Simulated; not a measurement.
CrGe2N4 as a MoSi2N4-type monolayer at its r2SCAN geometry, run at 2 levels of theory. Note: simulated data, non-magnetic, for a generated structure that need not be the stable one.

The r2SCAN input:
```yaml
crystal:
  lattice:
    - [2.9402537649, 0.0, 0.0]
    - [-1.4701268824, 2.5463344539, 0.0]
    - [0.0, 0.0, 39.2026232048]
  atoms:
    - { symbol: Cr, position: [0.0, 0.0, 0.3316104622] }
    - { symbol: "N", position: [0.3333333333, 0.6666666667, 0.3601814307] }
    - { symbol: "N", position: [0.3333333333, 0.6666666667, 0.3030394937] }
    - { symbol: Ge, position: [0.3333333333, 0.6666666667, 0.4075562489] }
    - { symbol: Ge, position: [0.3333333333, 0.6666666667, 0.2556646755] }
    - { symbol: "N", position: [0.6666666667, 0.3333333333, 0.4236703146] }
    - { symbol: "N", position: [0.6666666667, 0.3333333333, 0.2395506098] }
  periodic: [true, true, false]
kpoints:
  mp_grid: { grid: [12, 12, 1] }
  band_path:
    path:
      - [0.0, 0.0, 0.0]
      - [0.5, 0.0, 0.0]
      - [0.3333333333, 0.3333333333, 0.0]
      - [-0.020833, 0.0, 0.0]
    npoints: 1
hamiltonian:
  xc: r2scan
scf:
  occupations: { method: fermi_dirac, width: 0.02 }
  n_extra_bands: 5
output:
  forces: true
  stress: true
  eigenvalues: true
```

Main results, then, where recorded, the levels near the gap in eV from the Fermi energy (columns number the bands from 0), one row a point of the path (Γ, M, K, Γ–M (0.04)):
```
Crystal: 7 atoms, lattice volume = 293.505 Å³
Symmetry: 12 space group operations
Space group: P-6m2 (ITA 187)
```
```
Basis set: ecut = 500 eV, 7571 PW (Γ)
k-points: 19 of 144 (time reversal used)
SCF converged after 10 iterations
Free energy (F): -13528.693857 eV
Internal energy: -13528.693599 eV  (E = F + TS)
E sigma→0 (E₀):  -13528.693728 eV
Entropy (-TS):   -0.000258 eV (-0.037 meV/atom)
Fermi energy:    -5.804579 eV
--- Forces (eV/Å), atoms counted from 1 ---
  atom   1  Cr      0.00000      0.00000      0.00000
  atom   2  N       0.00000      0.00000    -0.00212
  atom   3  N       0.00000      0.00000      0.00212
  atom   4  Ge      0.00000      0.00000      0.00089
  atom   5  Ge      0.00000      0.00000    -0.00089
  atom   6  N       0.00000      0.00000      0.00053
  atom   7  N       0.00000      0.00000    -0.00053
--- 2D stress c σ (N/m, compression-positive) ---
       -0.011433       0.000000       0.000000
        0.000000      -0.011433       0.000000
        0.000000       0.000000       0.000000
  P = ½ c Tr σ = -0.0114 N/m
```
```tsv
band_27	band_28	band_29	band_30	band_31	band_32	band_33
-2.358	-2.358	-1.654	-0.049	2.019	2.019	2.215
-3.000	-2.498	-2.022	-0.945	0.791	0.846	2.175
-3.178	-2.770	-2.625	-0.777	0.056	1.496	2.409
-2.377	-2.365	-1.637	-0.050	2.006	2.027	2.187
```

r2SCAN gives an indirect gap of 0.11 eV, from Γ to K; the least direct gap is 0.83 eV at K.

HSE06. Against the first input these blocks differ (the band path and keys that only write files left aside):
```yaml
kpoints:
  mp_grid: { grid: [6, 6, 1] }
hamiltonian:
  xc: hse06
```

```
Basis set: ecut = 420 eV, 5651 PW (Γ)
k-points: 7 of 36 (time reversal used)
Exchange kernel: α = 0.2500, screened, ω = 0.2079 Å⁻¹, Wigner–Seitz truncation, v(0) = 1041.8538 eV·Å³, q-mesh 6×6×1
hybrid outer 1: dexx = +1.053e-1 eV, tail = 4.13e-4 eV
hybrid outer 2: dexx = +1.087e-5 eV, tail = 2.96e-7 eV, Δε = 7.42e-3 eV, ΔF = 1.06e-2 eV/Å
hybrid outer 3: dexx = +1.500e-7 eV, tail = 3.21e-9 eV, Δε = 6.50e-4 eV, ΔF = 2.77e-4 eV/Å
hybrid SCF converged: 3 outer / 24 inner (+13 warm-up)
Free energy (F): -13503.079266 eV
Fermi energy:    -6.442286 eV
--- Forces (eV/Å), atoms counted from 1 ---
  atom   1  Cr      0.00000      0.00000      0.00000
  atom   2  N       0.00000      0.00000    -0.35861
  atom   3  N       0.00000      0.00000      0.35861
  atom   4  Ge      0.00000      0.00000      0.08337
  atom   5  Ge      0.00000      0.00000    -0.08337
  atom   6  N       0.00000      0.00000    -0.16294
  atom   7  N       0.00000      0.00000      0.16294
--- 2D stress c σ (N/m, compression-positive) ---
       -2.944062       0.000000       0.000000
        0.000000      -2.944062       0.000000
        0.000000       0.000000       0.000000
  P = ½ c Tr σ = -2.9441 N/m
```
```tsv
band_27	band_28	band_29	band_30	band_31	band_32	band_33
-2.253	-2.253	-1.579	-0.200	3.112	3.112	3.237
-3.091	-2.489	-2.016	-1.056	1.548	1.650	3.259
-3.214	-2.836	-2.690	-0.450	0.214	2.492	3.666
-2.274	-2.261	-1.562	-0.203	3.097	3.120	3.203
```

The HSE06 gap is indirect, 0.41 eV (Γ to K), below the direct gap of 0.66 eV at K. The mean in-plane stress at these positions is -2.9 N/m, compression counted positive. The stress of a hybrid is loosely converged here.

Small level splittings and stresses of the hybrids carry the error of their coarser meshes.

Totals of different functionals can't be compared.

Spin-orbit coupling is left out.

Gaps or overlaps of about a tenth of an eV are at the limit of these meshes: between the points read a gap can be smaller or closed.

Timing: 5 timed runs behind this (inputs of 7 atoms) took 9.9 s to 2 min of wall time each (median 40 s), on 4 threads of Arm Neoverse V2. Of these: r2SCAN single point, 15 s; r2SCAN relaxation, 63 s; HSE06 single point, 2 min. Launch command: `dft run input.yaml --threads 4 --pin off --max-ram 5529MiB --backend cpu --events-out ev --progress --plain --runs-dir out`. Each time covers all that its run computed. The hosts were shared with other jobs. The program was a development build.
